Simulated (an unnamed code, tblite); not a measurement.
## A script for WS2 (GFN1-xTB)

These are simulated results from tblite 0.8.0, not measurements. The cell was built from a prototype and was relaxed with r2SCAN+rVV10 in plane waves (unnamed code). It may be hypothetical. It is a pair of stacked sheets, repeated along a and b, with vacuum along c. All runs are without spin polarisation.

In-plane lattice: a = 3.170 Å, b = 3.170 Å, γ = 120.0°; thickness between the outer nuclei 9.38 Å. W has 6 S at 2.41 Å; S has 3 W at 2.41 Å.

tblite solves periodic systems at the zone centre alone, so the script builds a cluster of 3×3×1 conventional cells (54 atoms), which folds in a coarse mesh of k points.

Input script:

```python
import json
from ase import Atoms
from ase.build import make_supercell
from ase.units import Bohr, GPa, Hartree
from tblite.interface import Calculator

atoms = Atoms(['W', 'S', 'S', 'W', 'S', 'S'],
              cell=[[3.16971071, 0.0, 0.0], [-1.58485535, 2.74505, 0.0], [0.0, 0.0, 43.90014144]],
              scaled_positions=[[0.333333333, 0.666666667, 0.247604298], [0.666666667, 0.333333333, 0.283206959], [0.666666667, 0.333333333, 0.212015514], [0.666666667, 0.333333333, 0.390206859], [0.333333333, 0.666666667, 0.425795643], [0.333333333, 0.666666667, 0.354604198]],
              pbc=True)
cluster = make_supercell(atoms, [[3, 0, 0], [0, 3, 0], [0, 0, 1]])
calc = Calculator('GFN1-xTB', cluster.numbers, cluster.positions / Bohr, lattice=cluster.cell[:] / Bohr, periodic=cluster.pbc)
calc.set('temperature', 0.02 / Hartree)
calc.set('max-iter', 150)
res = calc.singlepoint()
levels = res.get('orbital-energies') * Hartree
nv = round(res.get('orbital-occupations').sum() / 2)
cells = len(cluster) // len(atoms)
out = {'energy_per_cell': res.get('energy') * Hartree / cells, 'homo': levels[nv - 1], 'lumo': levels[nv],
       'stress': (-res.get('virial') * Hartree / cluster.get_volume() / GPa).tolist(), 'charges': res.get('charges')[:len(atoms)].tolist(), 'electrons': 2 * nv / cells}
json.dump(out, open('results.json', 'w'))
for key, value in out.items():
    print(key, value)
```

Command: `python run.py`.

The log:

```
------------------------------------------------------------
  cycle        total energy    energy error   density error
------------------------------------------------------------
      1     -174.9780437940  -1.7523573E+02   7.7089181E-01
      2     -176.3321913585  -1.3541476E+00   5.7717798E-01
      3     -176.7173223833  -3.8513102E-01   3.1025056E-01
      4     -157.0194720763   1.9697850E+01   4.9659831E-01
      5     -176.9807292278  -1.9961257E+01   3.1083412E-02
      6     -176.9880719792  -7.3427513E-03   2.6369171E-03
      7     -176.9881221368  -5.0157691E-05   4.6751591E-04
      8     -176.9881289403  -6.8034438E-06   1.0153764E-04
      9     -176.9881289799  -3.9601076E-08   6.7406664E-05
     10     -176.9881289905  -1.0618663E-08   3.8722177E-05
     11     -176.9881289977  -7.2417095E-09   6.8739831E-06
------------------------------------------------------------

energy_per_cell -535.1213666542485
homo -10.490185885745202
lumo -8.129557531661124
stress [[0.8832363881899286, -3.033948871114028e-07, -4.747841834251292e-08], [-3.0339488714647345e-07, 0.8832360473526947, 2.7405314798805674e-08], [-4.747841840648239e-08, 2.740531488822142e-08, -0.29746235643049307]]
charges [0.4397226361572716, -0.21894208358064393, -0.22078050239585717, 0.43972263615018636, -0.22078050224142395, -0.21894208372593926]
electrons 36.0
```

The cycle table is in hartree for the whole cluster, and the lines after it are in eV (the energy for one cell). The printed stress is in GPa and positive in compression, and the pressure is its mean diagonal, here averaged over the vacuum too.

GFN1-xTB gives a gap of 2.36 eV. On the same cell, plane-wave PBE (unnamed code, 12×12×1 k points and the special points) gives a gap of 1.46 eV and r2SCAN a gap of 1.55 eV; on shared hosts these took about 16 and 41 core-seconds on the 6-atom cell. Spin-orbit coupling, left out in all these runs, can cut or reorder the gap by tenths of an eV, up to about 1 eV with Pb or Bi. xTB was fitted to molecules, so gaps, charges and pressures of solids can be far off, and the gap also depends on the size of the cluster.

xTB was fitted mostly to molecules, and a small cluster samples few k points, so gaps, pressures and kinks along a curve can be far from a solid's.

Spin-orbit coupling is left out, which matters wherever the heavy atoms make up the band edges.
